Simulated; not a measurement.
Input

```yaml
crystal:
  lattice:
    - [3.1271801723, 0.0, 0.0]
    - [0.0, 3.1271801723, 0.0]
    - [0.0, 0.0, 3.1271801723]
  atoms:
    - { symbol: Mg, position: [0.0, 0.0, 0.0] }
hamiltonian:
  xc: revpbe
  pseudopotentials:
    kind: paw
    paw:
      Mg: "pseudopotentials/Mg.paw"
basis:
  ecutwfc: 420
  fft_grid_basis: typed
kpoints:
  mp_grid: { grid: [12, 12, 12], shift: [0, 0, 0] }
magnetization:
  spin_polarized: false
scf:
  occupations: { method: fermi_dirac, width: 0.1 }
  lower_state_search: "off"
output:
  stress: true
```

and its output:

```
Engine: dft, aarch64-unknown-linux-gnu
Pseudopotentials: kind: paw
Pseudopotential: Mg, paw, valence charge 10, recommended cutoff 420 eV (normal) 
Functional definition: revPBE
  parameter kappa = 1.245
  parameter beta = 0.06672455060314922
  exchange = pbe_x(kappa = kappa, mu = beta*pi^2/3)
  correlation = pbe_c(beta = beta)
Crystal: 1 atoms, lattice volume = 30.581 Å³
Basis set: ecut = 420 eV, 619 PW (Γ)
Bands: 9, of which v1, the nominal top of the filled ones, is band 5 counted from 1 (4 counted from 0)
Symmetry: 48 space group operations
Space group: Pm-3m (ITA 221), of the structure as read, at distance tolerance 3.1e-5 Å
k-points: 84 of 1728
Non-local potential: Mg, projectors of the file, l = 0: 3, l = 1: 2, l = 2: 1
PAW form: soft (Blöchl's): semilocal exchange-correlation on the pseudo side does not see the compensation charge
PAW frozen core: Mg, regenerated for the run's functional, and the local potential with it (the file was generated under x = pbe(κ = 0.804, μ = 0.2195149727645171), c = pbe(β = 0.06672455060314922))
PAW one-centre angular grid: Mg, 110 points (default); XC on 64 Gauss nodes
Initial density: superposition of atomic densities (neutral atoms: chi_scale 0, normalization atom), corrected by the library's trained network
Initial wavefunctions: pseudopotential atomic-orbital guess
Functional: x = revpbe(κ = 1.245, μ = 0.2195149727645171), c = pbe(β = 0.06672455060314922)
SCF iter   1: F=—  HF=-1925.461142 eV  |F-HF|=—  |Δ(HF+E_count)|=         —  Δρ=2.00e-3  dr2=5.08e-4  ethr=1.77e-3  ⟨swp⟩=5.7  Hψ=5319  notcnv=0
SCF iter   2: F=—  HF=-1925.460953 eV  |F-HF|=—  |Δ(HF+E_count)|=   1.89e-4  Δρ=7.10e-4  dr2=1.68e-4  ethr=5.08e-6  ⟨swp⟩=2.0  Hψ=1820  notcnv=0
SCF iter   3: F=—  HF=-1925.460980 eV  |F-HF|=—  |Δ(HF+E_count)|=   2.67e-5  Δρ=2.57e-4  dr2=2.16e-5  ethr=1.68e-6  ⟨swp⟩=1.0  Hψ=754  notcnv=0
SCF iter   4: F=—  HF=-1925.460987 eV  |F-HF|=—  |Δ(HF+E_count)|=   6.65e-6  Δρ=1.17e-5  dr2=2.02e-8  ethr=2.16e-7  ⟨swp⟩=2.0  Hψ=903  notcnv=0  defer=1
iter 5 did not close the SCF: its close was put off for the readings that it lacked (scf_convergence_deferred on its scf_iter line)
SCF iter   5: F=-1925.460987 eV  HF=-1925.460987 eV  |F-HF|=1.21e-10  |Δ(HF+E_count)|=   7.56e-8  Δρ=6.83e-7  dr2=5.60e-11  ethr=2.02e-10  ⟨swp⟩=2.0  Hψ=1186  notcnv=0  defer=1
SCF iter   6: F=-1925.460987 eV  HF=-1925.460987 eV  |F-HF|=5.00e-12  |Δ(HF+E_count)|=  1.23e-10  Δρ=1.23e-7  dr2=2.17e-12  ethr=1.00e-12  ⟨swp⟩=1.4  Hψ=2138  notcnv=0
SCF 1 converged in 6 iterations: F = -1925.460987 eV  dr2 = 2.17e-12
SCF converged after 6 iterations
Free energy (F): -1925.460987 eV
Harris-Foulkes:  -1925.460987 eV  (|F-HF|=5.00e-12)
Internal energy: -1925.443926 eV  (E = F + TS)
E sigma→0 (E₀):  -1925.452456 eV
Entropy (-TS):   -0.017060 eV (-17.060 meV/atom)
Fermi energy:    3.542308 eV
--- Per-component energies (eV) ---
  E_band       = -380.294440
  E_kinetic    = 73.397822
  E_local      = -1752.830875  (includes V_loc(G=0)·N_el)
  E_nonlocal   = 96.094588
  E_hartree    = 633.461345
  E_xc         = -27.508779
  E_vxc        = -35.340050  (∫ρ·V_xc dr)
  E_paw        = -294.798153  (= ΣΔE_a)
  E_vpaw       = -28.538615  (= ΣTr[D̂ρ^β])
  E_aug_tail   = -0.000004  (compensation charges beyond the density's cutoff)
  E_ewald      = -653.241508
  E_core_change = -0.018363  (= ΣΔE_core)
  E_smearing   = -0.017060  (= −TS)
  E_closure    = -0.000000  (closes the sum)
  Σ components = -1925.460987   (vs F -1925.460987, Δ=0.00e0)
--- Stress (GPa, compression-positive) ---
       -1.389707       0.000000       0.000000
        0.000000      -1.389707       0.000000
        0.000000       0.000000      -1.389707
  P = ⅓ Tr σ = -1.3897 GPa (-13.897 kbar)
```

The revPBE equation of state behind this needed 0.68 s of wall time on 2 threads of Arm Neoverse V2. The host was shared with other jobs. The program was a development build.
